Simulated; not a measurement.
Geometry optimisation: input, command and trajectory.

```yaml
crystal:
  lattice:
    - [4.2202610304, 0.0, 0.0]
    - [0.0, 4.2202610304, 0.0]
    - [0.0, 0.0, 7.9429843291]
  atoms:
    - { symbol: K, position: [0.5, 0.0, 0.6519] }
    - { symbol: K, position: [0.0, 0.5, 0.3481] }
    - { symbol: Ta, position: [0.0, 0.0, 0.0] }
    - { symbol: Ta, position: [0.5, 0.5, 0.0] }
    - { symbol: Ru, position: [0.5, 0.0, 0.2324] }
    - { symbol: Ru, position: [0.0, 0.5, 0.7676] }
basis:
  ecutwfc: 420
kpoints:
  mp_grid: { grid: [4, 4, 2] }
hamiltonian:
  xc: pbe
scf:
  occupations: { method: gaussian, width: 0.1 }
  lower_state_search: "off"
output:
  forces: true
  stress: true
  eigenvalues: true
relax:
  adjacent_minimum: "off"
  f_tol: 0.04
  max_steps: 70
  cell: { stress_tol: 0.4 }
```

```bash
dft run input.yaml --threads 1 --pin off --max-ram 2560MiB --backend cpu --events-out ev --progress --plain --runs-dir out
```

All numbers below come from DFT PBE, scalar-relativistic, plane waves, PAW.

Of 13 frames 10 are shown, positions in Å and forces in eV/Å; the SCF threshold varies from step to step. Steps run on the plane waves of an earlier cell, with a Pulay correction in the pressure. The basis is chosen afresh for the last frame, the zero of the energies, and at times for earlier ones too; energy and pressure can step there, also at an unchanged geometry. Here that happened at step 9 (-6 meV/atom, 0.3 GPa); frames between the last choice of the basis and such a step carry an error that grows, as the cell changes, to that size.

```xyz
6
Lattice="4.2203 0.0000 0.0000 0.0000 4.2203 0.0000 0.0000 0.0000 7.9430" Properties=species:S:1:pos:R:3:forces:R:3 pbc="T T T" step=1 free_energy_over_end_meV_per_atom=577.49 pressure_GPa=-3.61
K     2.1101    0.0000    5.1780    0.0000    0.0000   -0.7941
K     0.0000    2.1101    2.7650    0.0000    0.0000    0.7941
Ta    0.0000    0.0000    0.0000    0.0000    0.0000    0.0000
Ta    2.1101    2.1101    0.0000    0.0000    0.0000    0.0000
Ru    2.1101    0.0000    1.8459    0.0000    0.0000   -4.2135
Ru    0.0000    2.1101    6.0970    0.0000    0.0000    4.2135
6
Lattice="4.2113 0.0000 0.0000 0.0000 4.2113 0.0000 0.0000 0.0000 7.8680" Properties=species:S:1:pos:R:3:forces:R:3 pbc="T T T" step=2 free_energy_over_end_meV_per_atom=309.53 pressure_GPa=1.68
K     2.1057    0.0000    5.0901    0.0000    0.0000   -0.8319
K     0.0000    2.1057    2.7779    0.0000    0.0000    0.8319
Ta    0.0000    0.0000    0.0000    0.0000    0.0000    0.0000
Ta    2.1057    2.1057    0.0000    0.0000    0.0000    0.0000
Ru    2.1057    0.0000    1.6342    0.0000    0.0000   -3.3849
Ru    0.0000    2.1057    6.2338    0.0000    0.0000    3.3849
6
Lattice="4.3567 0.0000 0.0000 0.0000 4.3567 0.0000 0.0000 0.0000 8.1805" Properties=species:S:1:pos:R:3:forces:R:3 pbc="T T T" step=4 free_energy_over_end_meV_per_atom=45.74 pressure_GPa=2.70
K     2.1783    0.0000    5.1651    0.0000    0.0000    0.0571
K     0.0000    2.1783    3.0153    0.0000    0.0000   -0.0571
Ta    0.0000    0.0000    0.0000    0.0000    0.0000    0.0000
Ta    2.1783    2.1783    0.0000    0.0000    0.0000    0.0000
Ru    2.1783    0.0000    1.2982    0.0000    0.0000    0.8308
Ru    0.0000    2.1783    6.8823    0.0000    0.0000   -0.8308
6
Lattice="4.3562 0.0000 0.0000 0.0000 4.3562 0.0000 0.0000 0.0000 8.3397" Properties=species:S:1:pos:R:3:forces:R:3 pbc="T T T" step=5 free_energy_over_end_meV_per_atom=32.10 pressure_GPa=0.70
K     2.1781    0.0000    5.2651    0.0000    0.0000    0.1029
K     0.0000    2.1781    3.0746    0.0000    0.0000   -0.1029
Ta    0.0000    0.0000    0.0000    0.0000    0.0000    0.0000
Ta    2.1781    2.1781    0.0000    0.0000    0.0000    0.0000
Ru    2.1781    0.0000    1.3442    0.0000    0.0000    0.1077
Ru    0.0000    2.1781    6.9955    0.0000    0.0000   -0.1077
6
Lattice="4.3272 0.0000 0.0000 0.0000 4.3272 0.0000 0.0000 0.0000 8.7024" Properties=species:S:1:pos:R:3:forces:R:3 pbc="T T T" step=6 free_energy_over_end_meV_per_atom=22.16 pressure_GPa=-0.19
K     2.1636    0.0000    5.5285    0.0000    0.0000    0.1734
K     0.0000    2.1636    3.1738    0.0000    0.0000   -0.1734
Ta    0.0000    0.0000    0.0000    0.0000    0.0000    0.0000
Ta    2.1636    2.1636    0.0000    0.0000    0.0000    0.0000
Ru    2.1636    0.0000    1.3830    0.0000    0.0000   -0.3146
Ru    0.0000    2.1636    7.3193    0.0000    0.0000    0.3146
6
Lattice="4.3168 0.0000 0.0000 0.0000 4.3168 0.0000 0.0000 0.0000 9.2802" Properties=species:S:1:pos:R:3:forces:R:3 pbc="T T T" step=8 free_energy_over_end_meV_per_atom=11.91 pressure_GPa=0.05
K     2.1584    0.0000    6.1106    0.0000    0.0000   -0.0044
K     0.0000    2.1584    3.1696    0.0000    0.0000    0.0044
Ta    0.0000    0.0000    0.0000    0.0000    0.0000    0.0000
Ta    2.1584    2.1584    0.0000    0.0000    0.0000    0.0000
Ru    2.1584    0.0000    1.3680    0.0000    0.0000    0.0374
Ru    0.0000    2.1584    7.9123    0.0000    0.0000   -0.0374
6
Lattice="4.3168 0.0000 0.0000 0.0000 4.3168 0.0000 0.0000 0.0000 9.2802" Properties=species:S:1:pos:R:3:forces:R:3 pbc="T T T" step=9 free_energy_over_end_meV_per_atom=5.76 pressure_GPa=0.39
K     2.1584    0.0000    6.1106    0.0000    0.0000   -0.0038
K     0.0000    2.1584    3.1696    0.0000    0.0000    0.0038
Ta    0.0000    0.0000    0.0000    0.0000    0.0000    0.0000
Ta    2.1584    2.1584    0.0000    0.0000    0.0000    0.0000
Ru    2.1584    0.0000    1.3680    0.0000    0.0000    0.0327
Ru    0.0000    2.1584    7.9123    0.0000    0.0000   -0.0327
6
Lattice="4.3062 0.0000 0.0000 0.0000 4.3062 0.0000 0.0000 0.0000 9.5464" Properties=species:S:1:pos:R:3:forces:R:3 pbc="T T T" step=10 free_energy_over_end_meV_per_atom=2.98 pressure_GPa=0.46
K     2.1531    0.0000    6.3412    0.0000    0.0000    0.0047
K     0.0000    2.1531    3.2052    0.0000    0.0000   -0.0047
Ta    0.0000    0.0000    0.0000    0.0000    0.0000    0.0000
Ta    2.1531    2.1531    0.0000    0.0000    0.0000    0.0000
Ru    2.1531    0.0000    1.3705    0.0000    0.0000    0.0654
Ru    0.0000    2.1531    8.1759    0.0000    0.0000   -0.0654
6
Lattice="4.2998 0.0000 0.0000 0.0000 4.2998 0.0000 0.0000 0.0000 10.1184" Properties=species:S:1:pos:R:3:forces:R:3 pbc="T T T" step=12 free_energy_over_end_meV_per_atom=0.73 pressure_GPa=0.12
K     2.1499    0.0000    6.8622    0.0000    0.0000   -0.0072
K     0.0000    2.1499    3.2561    0.0000    0.0000    0.0072
Ta    0.0000    0.0000    0.0000    0.0000    0.0000    0.0000
Ta    2.1499    2.1499    0.0000    0.0000    0.0000    0.0000
Ru    2.1499    0.0000    1.3763    0.0000    0.0000    0.0011
Ru    0.0000    2.1499    8.7420    0.0000    0.0000   -0.0011
6
Lattice="4.2998 0.0000 0.0000 0.0000 4.2998 0.0000 0.0000 0.0000 10.1184" Properties=species:S:1:pos:R:3:forces:R:3 pbc="T T T" step=13 free_energy_over_end_meV_per_atom=0.00 pressure_GPa=0.12
K     2.1499    0.0000    6.8622    0.0000    0.0000   -0.0073
K     0.0000    2.1499    3.2561    0.0000    0.0000    0.0073
Ta    0.0000    0.0000    0.0000    0.0000    0.0000    0.0000
Ta    2.1499    2.1499    0.0000    0.0000    0.0000    0.0000
Ru    2.1499    0.0000    1.3763    0.0000    0.0000    0.0000
Ru    0.0000    2.1499    8.7420    0.0000    0.0000    0.0000
```

The start puts this composition into another compound's structure type, which needn't suit it. The cell swells from 23.6 to 31.2 Å³ an atom, so the end can be far from any stable crystal. At the end the space group is P4/nmm (tolerance 0.05 Å).

Time: 82 s on 1 thread of Arm Neoverse V1 (shared host), peak memory 0.46 GiB.

The k mesh is coarse. Spin–orbit coupling is left out, which can shift energies with elements as heavy as these.